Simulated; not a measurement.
**What strain does to Ga2SbAs (ordering on zincblende)**

Ga2SbAs, ordered on the zincblende lattice (P-4m2) with 4 atoms a cell, relaxed with r2SCAN. It is tetragonal, P-4m2 (No. 115); a = 4.178 Å, c = 5.897 Å in the conventional setting, 25.74 Å³ an atom. Around As lie 4 Ga at 2.50 Å; around Ga lie 2 As at 2.50 Å and 2 Sb at 2.62 Å; around Sb lie 4 Ga at 2.62 Å.

The axes x, y and z are those of this cell:
```xyz
4
Lattice="4.1783 0.0000 0.0000 0.0000 4.1783 0.0000 0.0000 0.0000 5.8968" Properties=species:S:1:pos:R:3 pbc="T T T"
As    0.0000    0.0000    0.0000
Ga    0.0000    2.0892    4.5233
Sb    2.0892    2.0892    2.9484
Ga    2.0892    0.0000    1.3735
```

Unstrained: The HSE06 gap is direct at Γ: 0.631 eV. Meshes: HSE06 4×4×4. Strains are changes of length per length. After each strain the atoms were relaxed again with r2SCAN within the symmetry that the strain leaves, so tilts or polar shifts that break it weren't tested; points keep the names that they have in the unstrained zone. These are computed values for a spin-unpolarised cell that may be hypothetical; none is a measurement.

Changes of the least gap in eV (an overlap counts as a negative gap):
```json
{"strain": "epitaxial -0.79 % in the xy plane, free normal strain +0.63 %", "volume change (%)": "-1.0", "space group": "P-4m2", "HSE06": "+0.025"}
```

Epitaxial -0.79 % in the xy plane, free normal strain +0.63 %. HSE06: the gap goes from 0.631 to 0.656 eV (+0.025 eV); with HSE06 the top three valence levels at Γ, grouped 2+1 from the top over 65 meV, become 2+1 over 158 meV.

Spin-orbit coupling is left out, which matters wherever the heavy atoms make up the band edges.

The meshes of the hybrids are coarse, so their gaps aren't converged to the digits shown.

The splittings at Γ are without spin-orbit coupling, which regroups them where it is of like size or larger.

Cost: 5 timed runs behind this (inputs of 4 atoms) needed 13 s to 2.3 min of wall time each (median 56 s), on 2 to 4 threads (processor not recorded). Of these: r2SCAN relaxation, 56 s on 2 threads; HSE06 single point (2 runs), 75 s to 2.3 min each on 2 to 4 threads. Each time covers all that its run computed. The program was a development build.
